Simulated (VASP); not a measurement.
# GaN: G0W0 levels extrapolated to a complete basis

GaN, F-43m (no. 216), 2 atoms in the cell. PBE, G0W0 extrapolated in the basis; PAW potentials Ga_d_GW, N_GW (PBE set).

GW scheme: G0W0; Iterations: 1; Response cutoff over orbital cutoff: 0.667; Orbital cutoffs (eV): (450 560 710); Frequency points: 96.

## Input

INCAR.step1:
```
SYSTEM = GaN
PREC = Accurate
ENCUT = 450
ISMEAR = 0
SIGMA = 0.05
LASPH = .TRUE.
LREAL = .FALSE.
GGA = PE
ALGO = Normal
EDIFF = 1E-8
NELM = 150
LWAVE = .TRUE.
LCHARG = .FALSE.
```

INCAR.step2, as INCAR.step1 but for:
```
- ALGO = Normal
- NELM = 150
+ ALGO = Exact
+ NELM = 1
+ ISTART = 1
+ NBANDS = 531
+ LOPTICS = .TRUE.
```

INCAR.step3:
```
SYSTEM = GaN
PREC = Accurate
ENCUT = 450
ISMEAR = 0
SIGMA = 0.05
LASPH = .TRUE.
LREAL = .FALSE.
GGA = PE
ALGO = EVGW0
NBANDS = 532
NBANDSGW = 13
ENCUTGW = 300
NOMEGA = 96
PRECFOCK = Fast
ISTART = 1
LWAVE = .FALSE.
LCHARG = .FALSE.
NELMGW = 1
OMEGAMAX = 20
```

INCAR.step4:
```
SYSTEM = GaN
PREC = Accurate
ENCUT = 560
ISMEAR = 0
SIGMA = 0.05
LASPH = .TRUE.
LREAL = .FALSE.
GGA = PE
ALGO = Normal
EDIFF = 1E-8
NELM = 150
LWAVE = .TRUE.
LCHARG = .FALSE.
```

INCAR.step5, as INCAR.step4 but for:
```
- ALGO = Normal
- NELM = 150
+ ALGO = Exact
+ NELM = 1
+ ISTART = 1
+ NBANDS = 701
+ LOPTICS = .TRUE.
```

INCAR.step6:
```
SYSTEM = GaN
PREC = Accurate
ENCUT = 560
ISMEAR = 0
SIGMA = 0.05
LASPH = .TRUE.
LREAL = .FALSE.
GGA = PE
ALGO = EVGW0
NBANDS = 704
NBANDSGW = 13
ENCUTGW = 373
NOMEGA = 96
PRECFOCK = Fast
ISTART = 1
LWAVE = .FALSE.
LCHARG = .FALSE.
NELMGW = 1
OMEGAMAX = 20
```

INCAR.step7:
```
SYSTEM = GaN
PREC = Accurate
ENCUT = 710
ISMEAR = 0
SIGMA = 0.05
LASPH = .TRUE.
LREAL = .FALSE.
GGA = PE
ALGO = Normal
EDIFF = 1E-8
NELM = 150
LWAVE = .TRUE.
LCHARG = .FALSE.
```

INCAR.step8, as INCAR.step7 but for:
```
- ALGO = Normal
- NELM = 150
+ ALGO = Exact
+ NELM = 1
+ ISTART = 1
+ NBANDS = 982
+ LOPTICS = .TRUE.
```

INCAR.step9:
```
SYSTEM = GaN
PREC = Accurate
ENCUT = 710
ISMEAR = 0
SIGMA = 0.05
LASPH = .TRUE.
LREAL = .FALSE.
GGA = PE
ALGO = EVGW0
NBANDS = 984
NBANDSGW = 13
ENCUTGW = 473
NOMEGA = 96
PRECFOCK = Fast
ISTART = 1
LWAVE = .FALSE.
LCHARG = .FALSE.
NELMGW = 1
OMEGAMAX = 20
```

KPOINTS:
```
k-points
0
Gamma
  2 2 2
```

POSCAR:
```
GaN
1.0
    0.0000000000      2.2535006075      2.2535006075
    2.2535006075      0.0000000000      2.2535006075
    2.2535006075      2.2535006075      0.0000000000
Ga N
1 1
Direct
    0.0000000000      0.0000000000      0.0000000000
    0.2500000000      0.2500000000      0.2500000000
```

Commands (each step's output is kept before the next begins):
```
cat potpaw_PBE.64/Ga_d_GW/POTCAR potpaw_PBE.64/N_GW/POTCAR > POTCAR
cp INCAR.step1 INCAR
mpirun -np 4 vasp_std > vasp.out
cp INCAR.step2 INCAR
mpirun -np 4 vasp_std > vasp.out
cp INCAR.step3 INCAR
mpirun -np 4 vasp_std > vasp.out
rm WAVECAR CHG WAVEDER
cp INCAR.step4 INCAR
mpirun -np 4 vasp_std > vasp.out
cp INCAR.step5 INCAR
mpirun -np 4 vasp_std > vasp.out
cp INCAR.step6 INCAR
mpirun -np 4 vasp_std > vasp.out
rm WAVECAR CHG WAVEDER
cp INCAR.step7 INCAR
mpirun -np 4 vasp_std > vasp.out
cp INCAR.step8 INCAR
mpirun -np 4 vasp_std > vasp.out
cp INCAR.step9 INCAR
mpirun -np 4 vasp_std > vasp.out
```

## Result

- Gap on the mesh, extrapolated (eV): 2.15
- Gap at the zone centre, extrapolated (eV): 2.15
- Shift of the valence top, extrapolated (eV): -0.79
- Shift of the conduction bottom, extrapolated (eV): -0.13
- Largest miss of the line in the mesh gap (eV): 0.004

Levels against the basis:

| orbital cutoff (eV) | plane waves | bands | gap (eV) | gap at the zone centre (eV) | shift of the valence top (eV) | shift of the conduction bottom (eV) |
|---|---|---|---|---|---|---|
| 450 | 531 | 532 | 2.259 | 2.259 | -0.691 | 0.082 |
| 560 | 701 | 704 | 2.228 | 2.228 | -0.711 | 0.029 |
| 710 | 982 | 984 | 2.211 | 2.211 | -0.737 | -0.013 |

Limits: only the basis is extrapolated; the 2 × 2 × 2 mesh is far from converged.

VASP 6.6.1 took 93 s on 4 cores (AMD EPYC 7R13 (Zen 3)), a shared host.
